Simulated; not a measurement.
**Si2Hg6O7: a short molecular-dynamics run**

A trajectory of Si2Hg6O7, a randomly packed cell with 15 atoms that was not relaxed first: 60 steps of 0.5 fs under a Langevin thermostat at 900 K.

Program: an electronic-structure code. Level of theory: DFT PBEsol, plane waves, PAW, scalar-relativistic, no spin polarisation. These are calculated values, not measurements.

The cell holds 15 atoms (Hg6O7Si2): a = 6.423 Å, b = 5.979 Å, c = 7.337 Å, α = 95.28°, β = 107.33°, γ = 98.71°.

Structure file:

```
CELL_PARAMETERS angstrom
6.25501 -1.06563 -1.00023
0.15976 5.95877 0.46378
-1.31024 -1.19652 7.11939
ATOMIC_POSITIONS crystal
Hg 0.27904 0.12498 0.11036
Hg 0.91314 0.70269 0.95012
Hg 0.72970 0.16023 0.03636
Hg 0.17276 0.56363 0.68512
Hg 0.54483 0.86313 0.40607
Hg 0.56066 0.34367 0.64822
Si 0.14767 0.51154 0.28276
Si 0.99769 0.13150 0.42530
O 0.70355 0.35041 0.35634
O 0.55879 0.82962 0.75569
O 0.87221 0.72345 0.32961
O 0.46213 0.44258 0.96441
O 0.93496 0.20411 0.73723
O 0.28579 0.98301 0.64647
O 0.44045 0.78629 0.00694
```

The structure above is the start of the run; the results belong to its end.

```
                             quantity                             value
                               length                60 steps of 0.5 fs
     temperature, first and last step                    840 and 3520 K
             temperature, second half  mean 2929 K, from 1882 to 3688 K
        potential energy, second half      -324 meV/atom from the start
mean square displacement, second half    O 0.144, Si 0.134, Hg 0.004 Å²
```

What this shows: Against a set 900 K the second half averages 2929 K, going from 1882 to 3520 K over that half; the potential energy of that half lies 324 meV/atom under the start, so the atoms have moved to lower-lying arrangements, and the energy set free heats the cell. The bonding pattern changes, first at 21.0 fs: Si8–O13 forms. Over the second half O atoms stand 0.4 Å (root mean square) from where they began, and the farthest move is 0.7 Å. A run of 30 fs with 15 atoms shows the motion but fixes no equilibrium value. The k-mesh is coarse.

Q: Write an input and a launch command for the first run that leads to these results.

A: The one that was run. It is one of several that fit.

input.yaml reads:

```yaml
crystal:
  lattice:
    - [6.255007, -1.065626, -1.000233]
    - [0.159758, 5.958774, 0.463776]
    - [-1.31024, -1.196516, 7.11939]
  atoms:
    - { symbol: Hg, position: [0.279038, 0.124983, 0.11036] }
    - { symbol: Hg, position: [0.913136, 0.70269, 0.950124] }
    - { symbol: Hg, position: [0.729703, 0.160235, 0.036357] }
    - { symbol: Hg, position: [0.172762, 0.563628, 0.685124] }
    - { symbol: Hg, position: [0.544831, 0.863133, 0.406068] }
    - { symbol: Hg, position: [0.560656, 0.343673, 0.648222] }
    - { symbol: Si, position: [0.147667, 0.511541, 0.28276] }
    - { symbol: Si, position: [0.997692, 0.131499, 0.425302] }
    - { symbol: O, position: [0.703551, 0.350411, 0.356344] }
    - { symbol: O, position: [0.558792, 0.829622, 0.755686] }
    - { symbol: O, position: [0.872208, 0.723454, 0.329614] }
    - { symbol: O, position: [0.462128, 0.442578, 0.964413] }
    - { symbol: O, position: [0.934961, 0.204115, 0.737225] }
    - { symbol: O, position: [0.285793, 0.983013, 0.646469] }
    - { symbol: O, position: [0.440453, 0.786294, 0.006941] }
kpoints:
  mp_grid: { grid: [3, 3, 2] }
magnetization:
  spin_polarized: false
scf:
  occupations: { method: gaussian, width: 0.1 }
hamiltonian:
  pseudopotentials: { kind: paw }
  xc: pbesol
basis:
  ecutwfc: 420
md:
  timestep: 0.5
  n_steps: 60
  ensemble: nvt_langevin
  temperature: 900.0
  initial_velocities: maxwell_boltzmann
  seed: 322193
```

The run is started by

```bash
dft run input.yaml --threads 2 --pin off --max-ram 2560MiB --backend cpu --events-out ev --progress --plain --runs-dir out
```

The run behind this (15 atoms in its input) took 16 min of wall time on 2 threads of Arm Neoverse N1, with a peak memory of 0.96 GiB. The host was shared with other jobs. The program was a development build.
